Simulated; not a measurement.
A relaxation computed with an electronic-structure code, from input to last step.

```yaml
crystal:
  lattice:
    - [0.0, 3.8760193599, 3.8760193599]
    - [3.8760193599, 0.0, 3.8760193599]
    - [3.8760193599, 3.8760193599, 0.0]
  atoms:
    - { symbol: "Y", position: [0.5, 0.5, 0.5] }
    - { symbol: "Y", position: [0.25, 0.25, 0.25] }
    - { symbol: "Y", position: [0.75, 0.75, 0.75] }
    - { symbol: Ir, position: [0.0, 0.0, 0.0] }
basis:
  ecutwfc: 420
kpoints:
  mp_grid: { grid: [4, 4, 4] }
hamiltonian:
  xc: pbe
scf:
  occupations: { method: gaussian, width: 0.1 }
  lower_state_search: "off"
output:
  forces: true
  stress: true
  eigenvalues: true
relax:
  adjacent_minimum: "off"
  f_tol: 0.04
  max_steps: 70
  cell: { stress_tol: 0.4 }
```

```bash
dft run input.yaml --threads 1 --pin off --max-ram 2560MiB --backend cpu --events-out ev --progress --plain --runs-dir out
```

Method: DFT PBE, scalar-relativistic, plane waves, PAW.

Of 5 frames 5 are shown, positions in Å and forces in eV/Å; the SCF threshold varies from step to step. Steps run on the plane waves of an earlier cell, with a Pulay correction in the pressure. The basis is chosen afresh for the last frame, the zero of the energies, and at times for earlier ones too; energy and pressure step there, also at an unchanged geometry.

```xyz
4
Lattice="0.0000 3.8760 3.8760 3.8760 0.0000 3.8760 3.8760 3.8760 0.0000" Properties=species:S:1:pos:R:3:forces:R:3 pbc="T T T" step=1 free_energy_over_end_meV_per_atom=170.28 pressure_GPa=-9.44
Y     3.8760    3.8760    3.8760    0.0000    0.0000    0.0000
Y     1.9380    1.9380    1.9380    0.0000    0.0000    0.0000
Y     5.8140    5.8140    5.8140    0.0000    0.0000    0.0000
Ir    0.0000    0.0000    0.0000    0.0000    0.0000    0.0000
4
Lattice="0.0000 3.6871 3.6871 3.6871 0.0000 3.6871 3.6871 3.6871 0.0000" Properties=species:S:1:pos:R:3:forces:R:3 pbc="T T T" step=2 free_energy_over_end_meV_per_atom=6.85 pressure_GPa=-2.51
Y     3.6871    3.6871    3.6871    0.0000    0.0000    0.0000
Y     1.8435    1.8435    1.8435    0.0000    0.0000    0.0000
Y     5.5306    5.5306    5.5306    0.0000    0.0000    0.0000
Ir    0.0000    0.0000    0.0000    0.0000    0.0000    0.0000
4
Lattice="0.0000 3.6273 3.6273 3.6273 0.0000 3.6273 3.6273 3.6273 0.0000" Properties=species:S:1:pos:R:3:forces:R:3 pbc="T T T" step=3 free_energy_over_end_meV_per_atom=0.25 pressure_GPa=0.90
Y     3.6273    3.6273    3.6273    0.0000    0.0000    0.0000
Y     1.8136    1.8136    1.8136    0.0000    0.0000    0.0000
Y     5.4409    5.4409    5.4409    0.0000    0.0000    0.0000
Ir    0.0000    0.0000    0.0000    0.0000    0.0000    0.0000
4
Lattice="0.0000 3.6427 3.6427 3.6427 0.0000 3.6427 3.6427 3.6427 0.0000" Properties=species:S:1:pos:R:3:forces:R:3 pbc="T T T" step=4 free_energy_over_end_meV_per_atom=-0.54 pressure_GPa=-0.05
Y     3.6427    3.6427    3.6427    0.0000    0.0000    0.0000
Y     1.8214    1.8214    1.8214    0.0000    0.0000    0.0000
Y     5.4641    5.4641    5.4641    0.0000    0.0000    0.0000
Ir    0.0000    0.0000    0.0000    0.0000    0.0000    0.0000
4
Lattice="0.0000 3.6427 3.6427 3.6427 0.0000 3.6427 3.6427 3.6427 0.0000" Properties=species:S:1:pos:R:3:forces:R:3 pbc="T T T" step=5 free_energy_over_end_meV_per_atom=0.00 pressure_GPa=-0.04
Y     3.6427    3.6427    3.6427    0.0000    0.0000    0.0000
Y     1.8214    1.8214    1.8214    0.0000    0.0000    0.0000
Y     5.4641    5.4641    5.4641    0.0000    0.0000    0.0000
Ir    0.0000    0.0000    0.0000    0.0000    0.0000    0.0000
```

The start puts this composition into another compound's structure type, which needn't suit it. At the end the space group is Fm-3m (tolerance 0.05 Å).

It took 6.2 s on 1 thread of Intel(R) Xeon(R) Platinum 8488C (Sapphire Rapids), on a shared host, peak memory 0.45 GiB.

The k mesh is coarse. Spin–orbit coupling is left out, which can shift energies with elements as heavy as these.